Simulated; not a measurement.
A crystal relaxed with r2SCAN has space group Fm-3m (No. 225) and a = 8.054 Å.

```
atom  site       x       y       z
  Xx    8c  0.2500  0.7500  0.7500
  Xx    4b  0.5000  0.0000  0.0000
  As    4a  0.0000  0.0000  0.0000
```

The r2SCAN gap is indirect, 1.19 eV (X to Γ), below the direct gap of 1.23 eV at Γ. HSE06 gives an indirect gap of 1.30 eV, from X to Γ; the least direct gap is 1.31 eV at Γ. Least and direct gap differ so little that the kind isn't settled. PBE gives an indirect gap of 0.67 eV, from X to Γ; the least direct gap is 0.72 eV at Γ. Meshes: r2SCAN 6×6×6, HSE06 4×4×4, PBE 6×6×6. r2SCAN's ε∞ is 5.7 in all directions.

**Question.** Which element is Xx?
A. Rb
B. K
C. Na
D. Cs

**Answer.** B. Xx is K: K3As built on the BiF3 prototype. K has 4 K at 3.49 Å and 4 As at 3.49 Å; K has 8 K at 3.49 Å and 6 As at 4.03 Å; As has 14 K at 3.49–4.03 Å.

Spin-unpolarised throughout. Whether this structure exists isn't addressed.

The runs are scalar-relativistic, without spin-orbit coupling.

The meshes of the hybrids are coarse, so their gaps aren't converged to the digits shown.

Cost: 8 timed runs behind this (inputs of 4 atoms) took 2.4 s to 2.1 min of wall time each (median 13 s), on 2 threads of Arm Neoverse V1. For example: PBE band structure, 4 s; r2SCAN single point, 5.7 s; r2SCAN relaxation, 16 s; HSE06 single point, 71 s. This isn't a like-for-like benchmark. The hosts were shared, so the times are rough. The program was a development build.
